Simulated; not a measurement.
# Yb: changes ranked by their effect on the pressure

```
CELL_PARAMETERS angstrom
0.00000 2.61128 2.61128
2.61128 0.00000 2.61128
2.61128 2.61128 0.00000
ATOMIC_POSITIONS crystal
Yb 0.00000 0.00000 0.00000
```

The cell was built from the fcc type and relaxed in the same program, and has space group Fm-3m; it needn't be a known or the stable phase.

Semilocal functionals without a Hubbard term describe localised f shells poorly; where the shell is localised, the real material differs.

The calculation used DFT, PBE, all-electron LAPW, scalar-relativistic.

The runs use a Γ-centred 13×13×13 k mesh, Fermi–Dirac smearing of 0.05 eV, basis error target 0.25 meV/atom, no spin polarisation.

Spin–orbit coupling is off unless a change turns it on.

In this reference run the pressure is 0.0 GPa (positive in compression). Each change below is made alone, on the same k mesh, with fractional coordinates held unless an atom is moved; x, y and z are the Cartesian axes.

**Question.** Order the changes by the shift of the pressure, most negative first.
A. no relativity
B. volume scaled by 0.98
C. functional pbesol
D. spin-orbit coupling on
E. functional lda
F. functional r2scan

**Answer.** E (-3.2 GPa), C (-1.6 GPa), D (-0.7 GPa), F (-0.3 GPa), B (+0.4 GPa), A (+6.3 GPa).

Time and hardware: 7 timed runs behind this took 13 s to 3.6 min of wall time each (median 24 s), on one thread of Intel Xeon Platinum 8175M (Skylake/Cascade Lake), where recorded. Launch command of the longest: `dft run input.yaml --threads 1 --pin off --max-ram 2048MiB --backend cpu --events-out ev --progress --plain --runs-dir out`. Some hosts were shared, so the times are rough. The program was a development build.
